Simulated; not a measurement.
# Notes on ZnGa$_{2}$Se$_{4}$

```
CELL_PARAMETERS angstrom
0.00000 5.46791 0.00000
5.46791 0.00000 0.00000
2.73396 2.73396 -5.46695
ATOMIC_POSITIONS crystal
Se 0.35000 0.39000 0.74000
Se 0.61000 0.09000 0.26000
Se 0.91000 0.87000 0.74000
Se 0.13000 0.65000 0.26000
Ga 0.75000 0.25000 0.50000
Zn 0.00000 0.00000 0.00000
Ga 0.50000 0.50000 0.00000
```

Method: PBE, no spin polarisation; PAW, plane waves to 420 eV, 5×5×5 Γ-centred mesh, gaussian occupations (width 0.1061 eV), atoms fixed.

Electronic structure: The gap is 1.38 eV, direct at the points sampled. A semilocal functional usually gives too small a gap.
Contacts: Se–Zn at 2.34 Å: least valence density 0.52 e/Å³ and ELF 0.38 there. Se–Ga at 2.47 Å: least valence density 0.46 e/Å³ and ELF 0.53 there. These are pseudo-fields; inside the PAW spheres they differ from the all-electron ones.
Forces: The largest is on Se2 (and as large on other atoms): 1.26 eV/Å, components (0.86, -0.64, -0.66). It makes 168° with the line to a nearest neighbour, Zn6 at 2.34 Å, pointing away from it.
Charges: Bader charges in e: Zn +0.70, Ga +0.96, Se -0.65. In the mean Ga gives up most and Se takes most.

Origin: a known structure type with other elements, at an estimated volume, so it need not be a known compound.

Cost: the run behind this (7 atoms in its input) took 2.5 min (wall time) on one thread (processor not recorded). The program was a development build.
